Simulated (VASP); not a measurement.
From VASP inputs to the unnamed code: TlBr (rocksalt)

INCAR

```
EDIFF = 1E-7
ISMEAR = -1
LWAVE = .FALSE.
ENCUT = 600
LREAL = .FALSE.
LASPH = .TRUE.
GGA = PE
EDIFFG = -5E-3
IBRION = 2
PREC = Accurate
ISIF = 3
LCHARG = .FALSE.
SIGMA = 0.02
NBANDS = 17
NELM = 120
NSW = 40
```

KPOINTS

```
KPOINTS created by Atomic Simulation Environment
0
Gamma
8 8 8
0 0 0
```

POSCAR

```
Tl Br
 1.0000000000000000
     0.0000000000000000    2.7064580000000000    2.7064580000000000
     2.7064580000000000    0.0000000000000000    2.7064580000000000
     2.7064580000000000    2.7064580000000000    0.0000000000000000
 Tl  Br
   1   1
Cartesian
  0.0000000000000000  0.0000000000000000  0.0000000000000000
  2.7064580000000000  2.7064580000000000  2.7064580000000000
```

VASP ran with the recommended PBE PAW datasets (20 valence electrons in the cell).

Task: Translate these files to an unnamed-code input.

Result: 

```yaml
crystal:
  lattice:
    - [0.0, 2.706458, 2.706458]
    - [2.706458, 0.0, 2.706458]
    - [2.706458, 2.706458, 0.0]
  atoms:
    - { symbol: Tl, position: [0.0, 0.0, 0.0] }
    - { symbol: Br, position: [0.5, 0.5, 0.5] }
kpoints:
  mp_grid: { grid: [8, 8, 8] }
hamiltonian:
  xc: pbe
scf:
  occupations: { method: fermi_dirac, width: 0.02 }
relax:
  f_tol: 0.005
  cell: {}
```

Other inputs would serve too.

|  | VASP | unnamed code |
| --- | --- | --- |
| relaxed cell vector lengths | 4.789, 4.789, 4.789 Å | 4.788, 4.788, 4.788 Å |
| relaxed cell volume | 77.64 Å³ | 77.62 Å³ |

Each program uses its own PAW datasets. VASP's cell holds 20 valence electrons and the unnamed code's 20.

Time and hardware: the PBE relaxation behind this (2 atoms in its input) took 1.7 min on one MPI rank of Intel Xeon Platinum 8488C. Launch command: `mpirun -np 1 vasp_std`. The host was shared with other jobs.
